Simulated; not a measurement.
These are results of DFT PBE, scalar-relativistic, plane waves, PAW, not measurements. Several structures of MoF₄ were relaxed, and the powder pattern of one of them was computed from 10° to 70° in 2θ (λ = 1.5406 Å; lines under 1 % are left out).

Cu Kα1 powder pattern (kinematic, no thermal factors).
```json
{"2θ (°)": "26.14", "relative intensity": "100"}
{"2θ (°)": "46.11", "relative intensity": "41"}
{"2θ (°)": "53.77", "relative intensity": "38"}
{"2θ (°)": "60.74", "relative intensity": "18"}
```

Task: Which structure gives it?
1.

```cif
data_structure
_symmetry_space_group_name_H-M 'Im-3m'
_symmetry_Int_Tables_number 229
_cell_length_a 4.8177
_cell_length_b 4.8177
_cell_length_c 4.8177
_cell_angle_alpha 90.000
_cell_angle_beta 90.000
_cell_angle_gamma 90.000
_cell_volume 111.82
loop_
_atom_site_label
_atom_site_type_symbol
_atom_site_symmetry_multiplicity
_atom_site_Wyckoff_symbol
_atom_site_fract_x
_atom_site_fract_y
_atom_site_fract_z
_atom_site_occupancy
Mo1 Mo 2 a 0.00000 0.00000 0.00000 1
F1 F 8 c 0.25000 0.25000 0.25000 1
```

2.

```cif
data_structure
_symmetry_space_group_name_H-M 'P-6m2'
_symmetry_Int_Tables_number 187
_cell_length_a 5.6817
_cell_length_b 5.6817
_cell_length_c 2.6893
_cell_angle_alpha 90.000
_cell_angle_beta 90.000
_cell_angle_gamma 120.000
_cell_volume 75.18
loop_
_atom_site_label
_atom_site_type_symbol
_atom_site_symmetry_multiplicity
_atom_site_Wyckoff_symbol
_atom_site_fract_x
_atom_site_fract_y
_atom_site_fract_z
_atom_site_occupancy
Mo1 Mo 1 a 0.00000 0.00000 0.00000 1
F1 F 1 d 0.33333 0.66667 0.50000 1
F2 F 3 j 0.81683 0.18317 0.00000 1
```

3.

```cif
data_structure
_symmetry_space_group_name_H-M 'P6/mmm'
_symmetry_Int_Tables_number 191
_cell_length_a 4.3456
_cell_length_b 4.3456
_cell_length_c 4.0433
_cell_angle_alpha 90.000
_cell_angle_beta 90.000
_cell_angle_gamma 120.000
_cell_volume 66.13
loop_
_atom_site_label
_atom_site_type_symbol
_atom_site_symmetry_multiplicity
_atom_site_Wyckoff_symbol
_atom_site_fract_x
_atom_site_fract_y
_atom_site_fract_z
_atom_site_occupancy
Mo1 Mo 1 a 0.00000 0.00000 0.00000 1
F1 F 3 f 0.50000 0.00000 0.00000 1
F2 F 1 b 0.00000 0.00000 0.50000 1
```

Result: 1. Its strongest line, at 2θ = 26.14°, has d = λ/(2 sin θ) = 3.407 Å and is the (1 1 0) reflection of the conventional Im-3m cell with a = 4.818 Å. The others have their strongest lines at 18.0° (2); 23.6° (3).

The cells needn't be stable.
